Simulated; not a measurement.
Theory: DFT PBE, scalar-relativistic, plane waves, PAW. Settings: cutoff 420 eV, Γ-centred meshes spaced at most about 0.3 Å⁻¹, and about 0.25 Å⁻¹ or finer for metals (2π included), Gaussian smearing. No spin polarisation.

Temperature and zero-point effects are left out.

Two relaxed structures of Mo2W3:

A.

```
CELL_PARAMETERS angstrom
2.24465 1.29595 4.58078
-2.24465 1.29595 4.58078
0.00000 -2.59190 4.58078
ATOMIC_POSITIONS crystal
Mo 0.60003 0.60003 0.60003
Mo 0.39997 0.39997 0.39997
W 0.20016 0.20016 0.20016
W 0.00000 0.00000 0.00000
W 0.79984 0.79984 0.79984
```

B.

```
CELL_PARAMETERS angstrom
-1.58661 1.58661 7.94140
1.58661 -1.58661 7.94140
1.58661 1.58661 -7.94140
ATOMIC_POSITIONS crystal
Mo 0.40025 0.40025 0.00000
Mo 0.59975 0.59975 0.00000
W 0.19981 0.19981 0.00000
W 0.80019 0.80019 0.00000
W 0.00000 0.00000 0.00000
```

Task: Which placement of the atoms is lower in energy, and by how much?

Result: They are level within the accuracy (1 meV/atom apart, with B the lower in these runs). The two share one framework of sites and differ in which element sits where. A has Mo and W ordered on bcc sites, space group R-3m (No. 166), 16.0 Å³/atom and no gap on its mesh; B has Mo and W ordered on bcc sites, space group I4/mmm (No. 139), 16.0 Å³/atom and no gap. Counting all near atoms (those within 1.25 times the shortest distance at each site; a plus sign parts nearer from farther groups), A and B both have Mo 8+6, W 8+6. In A, Mo has 7 W at 2.75 Å, 1 Mo at 2.75 Å, 3 Mo at 3.17 Å and 3 W at 3.18 Å; W on a site of symmetry 3m has 4 Mo at 2.75 Å, 4 W at 2.75 Å, 3 W at 3.17 Å and 3 Mo at 3.18 Å; W on a site of symmetry -3m is surrounded by 6 Mo at 2.75 Å, 2 W at 2.75 Å and 6 W at 3.17 Å. In B, Mo has 8 W at 2.75 Å, 5 Mo at 3.17 Å and 1 W at 3.18 Å; W on a site of symmetry 4mm has 4 Mo at 2.75 Å, 4 W at 2.75 Å, 5 W at 3.17 Å and 1 Mo at 3.18 Å; W on a site of symmetry 4/mmm is surrounded by 8 Mo at 2.75 Å and 6 W at 3.17 Å. Both come from invented guesses.

For metals, differences of a few meV/atom aren't resolved. Spin–orbit coupling, which can matter for W, is left out. Cells relaxed within their symmetry can be saddle points.
